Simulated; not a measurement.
The elements of this relaxed trial crystal are hidden behind letters.

```
lattice vectors (Å)
   1.4577    0.8416   11.9005
  -1.4577    0.8416   11.9005
   0.0000   -1.6832   11.9005
fractional positions
X 0.6996 0.6996 0.6996
X 0.3004 0.3004 0.3004
X 0.5000 0.5000 0.5000
Z 0.9002 0.9002 0.9002
Z 0.0998 0.0998 0.0998
Q 0.0000 0.0000 0.0000
Q 0.6016 0.6016 0.6016
Q 0.1989 0.1989 0.1989
Q 0.8011 0.8011 0.8011
Q 0.3984 0.3984 0.3984
```

These are results of DFT PBE, scalar-relativistic, plane waves, PAW, not measurements. Cutoff 420 eV, Γ-centred 12×12×12 mesh (10-atom cell), Gaussian smearing of 0.01 eV, collinear spin.

| Item | Value |
| --- | --- |
| Space group | R-3m (No. 166) |
| Conventional cell | a = 2.915 Å, c = 35.702 Å |
| Volume per atom | 8.76 Å³ |
| Density | 4.83 g/cm³ |
| Energy over the elements | −0.833 eV/atom |
| Gap on the 12×12×12 mesh of the 10-atom cell | 0.26 eV |
| Net moment per atom | 0.00 μB |

Energies are uncorrected and count from the elements' standard states at the same level.

Question: X is a p-block element of period 3, Z is a d-block element of period 4 and Q is a p-block element of period 2. Which elements are they?

Answer: X = Al, Z = Cr, Q = N, so the formula is Al3Cr2N5. Density times volume gives a mean mass of 4.83 × 8.76/1.6605 = 25.5 u per atom, and this set has 25.5 u. Al on a site of symmetry 3m has 6 N at 2.04–2.05 Å; Cr has 6 N at 2.09 Å; N on a site of symmetry -3m has 6 Al at 2.05 Å; 3 more sites not described. Other sets within the hints have nearly the same mass, so mass alone doesn't settle it; this one was computed.

Kohn–Sham gaps at this level usually fall short of measured ones. The magnetic state reached may not be the lowest. A structure relaxed within its symmetry needn't be a true minimum.

Wall-clock times with 10 atoms in the input, where recorded: PBE single point, 24 s; PBE cell relaxation (2 runs), 2.2 to 6.7 min each. They ran on 4 threads of Intel Xeon at 2.5 GHz (Skylake/Cascade Lake). Launch command: `dft run input.yaml --threads 4 --pin off --max-ram 8192MiB --backend cpu --events-out ev --progress --plain --runs-dir out`. Each time covers all that its run computed. The hosts were shared with other jobs. The program was a development build.
